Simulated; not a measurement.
The following input was run with an electronic-structure code.

```yaml
crystal:
  lattice:
    - [0.315054, -0.059303, 5.862323]
    - [-0.032813, 7.089432, -0.063483]
    - [-10.768537, -3.497754, -0.449386]
  atoms:
    - { symbol: Be, position: [0.0333840119, 0.6107962544, 0.7375960362] }
    - { symbol: Be, position: [0.4863780646, 0.2527371424, 0.0903158227] }
    - { symbol: O, position: [0.2717283624, 0.5341773712, 0.7613552579] }
    - { symbol: O, position: [0.3638885372, 0.5994918007, 0.5186950173] }
    - { symbol: O, position: [0.4297307216, 0.1912007433, 0.6187187097] }
    - { symbol: O, position: [0.3770170567, 0.3432414937, 0.9964104871] }
    - { symbol: O, position: [0.8911404203, 0.4841482597, 0.6131765166] }
    - { symbol: Mg, position: [0.0371052831, 0.5686044625, 0.4800355917] }
    - { symbol: Mg, position: [0.1051678078, 0.2581263986, 0.6406522191] }
    - { symbol: Mg, position: [0.5357694583, 0.4702385514, 0.6249800909] }
    - { symbol: Mg, position: [0.3510864501, 0.5912459786, 0.941771447] }
    - { symbol: Zn, position: [0.0377583016, 0.285267899, 0.0013021986] }
    - { symbol: Cd, position: [0.8773647735, 0.9243484041, 0.1766566574] }
    - { symbol: Cd, position: [0.4762603752, 0.8801933773, 0.5043251009] }
    - { symbol: Cd, position: [0.5605120421, 0.1930817264, 0.8087071073] }
    - { symbol: Te, position: [0.3661730975, 0.9503752045, 0.1352726927] }
    - { symbol: Te, position: [0.8567417288, 0.3466693107, 0.2105958206] }
    - { symbol: Te, position: [0.9160247723, 0.9209147685, 0.4277554899] }
    - { symbol: Te, position: [0.9752262118, 0.996780361, 0.7860466454] }
    - { symbol: Te, position: [0.8362744375, 0.5878453327, 0.9297757845] }
basis:
  ecutwfc: 420
kpoints:
  mp_grid: { grid: [6, 5, 4] }
hamiltonian:
  xc: pbe
scf:
  occupations: { method: gaussian, width: 0.02 }
  n_extra_bands: 10
output:
  forces: true
  stress: true
  eigenvalues: true
  populations: true
  dos:
    method: { smearing: { sigma: 0.1, scheme: gaussian } }
    projected: true
    de: 0.02
  write_density: true
  write_potential: true
  elf: true
  volumetric_format: npy
```

Launched with
```bash
dft run input.yaml --threads 4 --pin off --max-ram 9216MiB --backend cpu --events-out ev --progress --plain --runs-dir out
```

The calculation used DFT PBE, scalar-relativistic, plane waves, PAW.

From the run's log, abridged:

```
scf.n_extra_bands = 10 over 113 filled bands (N_el = 226.0): the run solves 123 bands
Pseudopotentials: kind: paw
Pseudopotential: Be, paw, valence charge 2, recommended cutoff 420 eV (normal)
Pseudopotential: O, paw, valence charge 6, recommended cutoff 420 eV (normal)
Pseudopotential: Mg, paw, valence charge 10, recommended cutoff 420 eV (normal)
Pseudopotential: Zn, paw, valence charge 12, recommended cutoff 420 eV (normal)
Pseudopotential: Cd, paw, valence charge 20, recommended cutoff 420 eV (normal)
Pseudopotential: Te, paw, valence charge 16, recommended cutoff 420 eV (normal)
Functional definition: PBE
Crystal: 20 atoms, lattice volume = 447.106 Å³
Basis set: ecut = 420 eV, 8733 PW (Γ), exchange–correlation on 80×96×160 points (8 copies of the dense FFT grid, shifted against one another)
Bands: 123, of which v1, the nominal top of the filled ones, is band 113 counted from 1 (112 counted from 0)
Symmetry: 1 space group operations
Space group: P1 (ITA 1), of the structure as read, at distance tolerance 7.6e-5 Å
k-points: 62 of 120 (time reversal used)
Initial density: superposition of atomic densities (neutral atoms: chi_scale 0, normalization atom), corrected by the library's trained network
Initial wavefunctions: pseudopotential atomic-orbital guess
Functional: x = pbe(κ = 0.804, μ = 0.21951497), c = pbe(β = 0.06672455)
SCF iter   1: F=—  HF=-73711.764237 eV  |F-HF|=—  |Δ(HF+E_count)|=         —  Δρ=2.10e-3  dr2=7.49e-2  ethr=1.77e-3  ⟨swp⟩=6.3  Hψ=31438  notcnv=0  defer=1
SCF iter   2: F=—  HF=-73711.752340 eV  |F-HF|=—  |Δ(HF+E_count)|=   1.19e-2  Δρ=1.15e-3  dr2=1.72e-2  ethr=3.31e-5  ⟨swp⟩=3.0  Hψ=14934  notcnv=0  defer=321
SCF iter   3: F=—  HF=-73711.749805 eV  |F-HF|=—  |Δ(HF+E_count)|=   2.53e-3  Δρ=8.99e-4  dr2=4.83e-3  ethr=7.60e-6  ⟨swp⟩=2.0  Hψ=11138  notcnv=0  defer=321
SCF iter   4: F=—  HF=-73711.749101 eV  |F-HF|=—  |Δ(HF+E_count)|=   7.04e-4  Δρ=3.46e-4  dr2=7.36e-4  ethr=2.14e-6  ⟨swp⟩=2.0  Hψ=11127  notcnv=0  defer=321
SCF iter   5: F=—  HF=-73711.749073 eV  |F-HF|=—  |Δ(HF+E_count)|=   2.72e-5  Δρ=1.10e-4  dr2=1.04e-4  ethr=3.26e-7  ⟨swp⟩=2.0  Hψ=10901  notcnv=0  defer=321
SCF iter   6: F=—  HF=-73711.749101 eV  |F-HF|=—  |Δ(HF+E_count)|=   2.73e-5  Δρ=6.60e-5  dr2=2.01e-5  ethr=4.62e-8  ⟨swp⟩=2.0  Hψ=11047  notcnv=0  defer=321
SCF iter   7: F=—  HF=-73711.748952 eV  |F-HF|=—  |Δ(HF+E_count)|=   1.48e-4  Δρ=3.18e-5  dr2=5.01e-6  ethr=8.90e-9  ⟨swp⟩=2.0  Hψ=13467  notcnv=0  defer=321
SCF iter   8: F=—  HF=-73711.748955 eV  |F-HF|=—  |Δ(HF+E_count)|=   2.66e-6  Δρ=1.25e-5  dr2=9.01e-7  ethr=2.22e-9  ⟨swp⟩=2.0  Hψ=11037  notcnv=0  defer=321
SCF iter   9: F=—  HF=-73711.748956 eV  |F-HF|=—  |Δ(HF+E_count)|=   7.14e-7  Δρ=6.86e-6  dr2=2.22e-7  ethr=3.98e-10  ⟨swp⟩=2.0  Hψ=11031  notcnv=0  defer=321
SCF iter  10: F=-73711.748956 eV  HF=-73711.748956 eV  |F-HF|=4.70e-8  |Δ(HF+E_count)|=   1.19e-7  Δρ=2.24e-6  dr2=3.76e-8  ethr=4.42e-11  ⟨swp⟩=15.0  Hψ=56578  notcnv=0
SCF 1 converged in 10 iterations: F = -73711.748956 eV  dr2 = 3.76e-8
SCF converged after 10 iterations
Free energy (F): -73711.748956 eV
Harris-Foulkes:  -73711.748956 eV  (|F-HF|=4.70e-8)
Internal energy: -73711.748956 eV  (E = F + TS)
E sigma→0 (E₀):  -73711.748956 eV
Fermi energy:    6.933178 eV
--- Per-component energies (eV) ---
  E_band       = -4425.879986
  E_kinetic    = 3769.605036
  E_local      = -31692.625461  (includes V_loc(G=0)·N_el)
  E_nonlocal   = -201.969148
  E_hartree    = 14908.444713
  E_xc         = -1812.885366
  E_vxc        = -1898.794540  (∫ρ·V_xc dr)
  E_paw        = -39473.558856  (= ΣΔE_a)
  E_vpaw       = -4218.991040  (= ΣTr[D̂ρ^β])
  E_aug_tail   = 0.010957  (compensation charges beyond the density's cutoff)
  E_ewald      = -19208.770831
  E_smearing   =  0.000000  (= −TS)
--- Forces (eV/Å), atoms counted from 1 ---
  atom   1  Be     0.00298432    -0.01155491     0.01046971
  atom   2  Be    -0.00043462     0.00635558    -0.01135916
  atom   3  O      0.00742130     0.01531242     0.02297376
  atom   4  O      0.00868367     0.00843319     0.00217872
  atom   5  O      0.01225921    -0.01683923     0.00012633
  atom   6  O     -0.02330164    -0.02156324    -0.00535131
  atom   7  O      0.00964301     0.00004634    -0.01808591
  atom   8  Mg     0.00543791    -0.01785835     0.00479758
  atom   9  Mg    -0.00054722    -0.00626095    -0.00673658
  atom  10  Mg    -0.02114201     0.00832824    -0.00363620
  atom  11  Mg    -0.00575194     0.00138502    -0.00903927
  atom  12  Zn    -0.00977054     0.00211314     0.00847591
  atom  13  Cd    -0.02164464     0.02209322    -0.01993767
  atom  14  Cd    -0.00079582    -0.00306579    -0.01930873
  atom  15  Cd    -0.00182125     0.00620351     0.00849664
  atom  16  Te     0.01700235     0.02183887     0.03230588
  atom  17  Te    -0.00145658    -0.01224504    -0.00255334
  atom  18  Te     0.02343563     0.01885031     0.00793910
  atom  19  Te    -0.00065213    -0.01242946     0.00118035
  atom  20  Te     0.00036723    -0.00920119    -0.00291903
--- Stress (GPa, compression-positive) ---
        0.086773      -0.034331      -0.009162
       -0.034331       0.008618      -0.003346
       -0.009161      -0.003344      -0.088570
  P = ⅓ Tr σ = 0.0023 GPa (0.023 kbar)
--- Band table (eV; the first three rows and the last of 62) ---
  k-point 0: bands = ["-95.9155", "-95.5226", "-95.2731", "-68.5459", "-68.5313", "-68.5166", "-67.9709", "-57.0486", "-56.9978", "-56.9205", "-56.5996", "-56.5911", "-56.5711", "-56.4582", "-56.3563", "-56.2328", "-35.3590", "-35.3554", "-35.3337", "-35.3020", "-35.2823", "-35.2706", "-35.2498", "-35.2245", "-35.2171", "-34.7971", "-34.7055", "-34.6825", "-29.6141", "-29.6020", "-29.5747", "-29.5302", "-29.5277", "-29.4051", "-29.3970", "-29.3805", "-29.3586", "-29.3560", "-29.3298", "-29.3159", "-29.3132", "-29.3097", "-29.3021", "-29.2706", "-29.2679", "-29.2631", "-29.2487", "-29.2390", "-29.0180", "-29.0114", "-28.9702", "-28.9490", "-28.9398", "-12.1599", "-11.7452", "-11.1955", "-10.8 ...
  k-point 1: bands = ["-95.9155", "-95.5226", "-95.2731", "-68.5459", "-68.5313", "-68.5166", "-67.9709", "-57.0486", "-56.9978", "-56.9205", "-56.5996", "-56.5911", "-56.5711", "-56.4582", "-56.3563", "-56.2328", "-35.3590", "-35.3554", "-35.3337", "-35.3020", "-35.2823", "-35.2706", "-35.2498", "-35.2245", "-35.2171", "-34.7971", "-34.7055", "-34.6825", "-29.6141", "-29.6020", "-29.5747", "-29.5302", "-29.5277", "-29.4051", "-29.3970", "-29.3805", "-29.3586", "-29.3560", "-29.3298", "-29.3159", "-29.3132", "-29.3097", "-29.3021", "-29.2706", "-29.2679", "-29.2631", "-29.2487", "-29.2390", "-29.0180", "-29.0114", "-28.9702", "-28.9490", "-28.9398", "-12.1599", "-11.7453", "-11.1955", "-10.8 ...
  k-point 2: bands = ["-95.9155", "-95.5226", "-95.2731", "-68.5459", "-68.5313", "-68.5166", "-67.9709", "-57.0486", "-56.9978", "-56.9205", "-56.5996", "-56.5911", "-56.5711", "-56.4582", "-56.3563", "-56.2328", "-35.3590", "-35.3554", "-35.3337", "-35.3020", "-35.2823", "-35.2706", "-35.2498", "-35.2245", "-35.2171", "-34.7971", "-34.7055", "-34.6825", "-29.6141", "-29.6020", "-29.5747", "-29.5302", "-29.5277", "-29.4051", "-29.3970", "-29.3805", "-29.3586", "-29.3560", "-29.3298", "-29.3159", "-29.3132", "-29.3097", "-29.3021", "-29.2706", "-29.2679", "-29.2631", "-29.2487", "-29.2390", "-29.0180", "-29.0114", "-28.9702", "-28.9490", "-28.9398", "-12.1599", "-11.7453", "-11.1955", "-10.8 ...
  k-point 61: bands = ["-95.9155", "-95.5226", "-95.2731", "-68.5459", "-68.5313", "-68.5166", "-67.9709", "-57.0486", "-56.9978", "-56.9205", "-56.5996", "-56.5911", "-56.5712", "-56.4582", "-56.3563", "-56.2328", "-35.3591", "-35.3554", "-35.3337", "-35.3020", "-35.2823", "-35.2706", "-35.2498", "-35.2244", "-35.2171", "-34.7971", "-34.7056", "-34.6825", "-29.6141", "-29.6020", "-29.5747", "-29.5302", "-29.5277", "-29.4049", "-29.3970", "-29.3805", "-29.3584", "-29.3560", "-29.3298", "-29.3159", "-29.3132", "-29.3097", "-29.3021", "-29.2706", "-29.2679", "-29.2631", "-29.2487", "-29.2390", "-29.0177", "-29.0114", "-28.9702", "-28.9490", "-28.9398", "-12.1555", "-11.7051", "-11.2417", "-10. ...
--- Löwdin populations: 20 sites ---
  site symbol q [e]
     0     Be      0.5432
     1     Be      0.6192
     2      O      7.3812
     3      O      7.3276
     4      O      7.2731
     5      O      7.3310
     6      O      7.3705
     7     Mg      8.5309
     8     Mg      8.5568
     9     Mg      8.4400
    10     Mg      8.5514
    11     Zn     10.8280
    12     Cd     18.8714
    13     Cd     18.7372
    14     Cd     18.8017
    15     Te     17.0077
    16     Te     16.9270
    17     Te     16.9666
    18     Te     16.9109
    19     Te     17.0059
  spilling = 0.008932 (of n_electrons = 226.000000)
```

Self-consistency was reached.

Time: 2.7 min on 4 threads of Arm Neoverse V2, with other jobs on the host, peak memory 2.9 GiB.

Spin-orbit coupling is left out, which matters for the bands of heavy elements.